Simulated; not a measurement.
# TlBiTe2 (NaFeO2 type): a single-point run

The task is a single-point run on TlBiTe2 (NaFeO2 type). The structure is shown as the input types it.

Program: an electronic-structure code. Level of theory: DFT PBE, spin-orbit coupling, plane waves, PAW. These are calculated values, not measurements.

3 further runs of the same task are left out: 1 that didn't finish, 2 set aside as unsound or not needed. Runs told in other sessions of the task aren't counted.

## (1) The starting structure

It takes space group R-3m (No. 166, trigonal). Conventional cell: a = 4.592 Å, b = 4.592 Å, c = 23.620 Å, α = 90.00°, β = 90.00°, γ = 120.00°. Tl (site symmetry -3m) is surrounded by 6 Te at 3.40 Å. Bi (site symmetry -3m) is surrounded by 6 Te at 3.20 Å. Around Te (site symmetry 3m) lie 3 Bi at 3.20 Å and 3 Tl at 3.40 Å.

As a file:

```
Tl Bi Te
1.0
     2.29595    1.32557    7.87340
    -2.29595    1.32557    7.87340
     0.00000   -2.65114    7.87340
Tl Bi Te
1 1 2
Direct
  0.50000 0.50000 0.50000
  0.00000 0.00000 0.00000
  0.25710 0.25710 0.25710
  0.74290 0.74290 0.74290
```

## (2) Input and run

input.yaml reads:

```yaml
crystal:
  lattice:
    - [2.295950898985, 1.325567869542, 7.873401953106]
    - [-2.295950898985, 1.325567869542, 7.873401953106]
    - [0.0, -2.651135739184, 7.873401953089]
  atoms:
    - { symbol: Tl, position: [0.5, 0.5, 0.5] }
    - { symbol: Bi, position: [0.0, 0.0, 0.0] }
    - { symbol: Te, position: [0.257095193, 0.257095193, 0.257095193] }
    - { symbol: Te, position: [0.742904807, 0.742904807, 0.742904807] }
basis:
  ecutwfc: 420
  ecutrho_ratio: 4
kpoints:
  mp_grid: { grid: [10, 10, 10] }
hamiltonian:
  xc: pbe
scf:
  occupations: { method: gaussian, width: 5.0 }
  max_iter: 50
output:
  forces: true
  stress: true
magnetization:
  noncollinear: true
  spin_orbit: true
```

Run with:

```bash
$ dft run input.yaml --threads 4 --pin off --max-ram 7168MiB --backend cpu --events-out ev --progress --plain --runs-dir out
```

Q: Will this input give a usable result? If not, why, and what should change?

The run converged and reported no error. Convergence says nothing about whether the input makes sense.

In the input, scf.occupations.width is 5.0. Occupations are smeared over electronvolts, wider than many features of the bands.

To check: set scf.occupations.width to 0.05.

Of two timed runs behind this (inputs of 4 atoms), the shorter took 1.9 min of wall time and the longer 8.7 min, on 4 threads of Arm Neoverse V2. The hosts were shared, so the times are rough. The program was a development build.
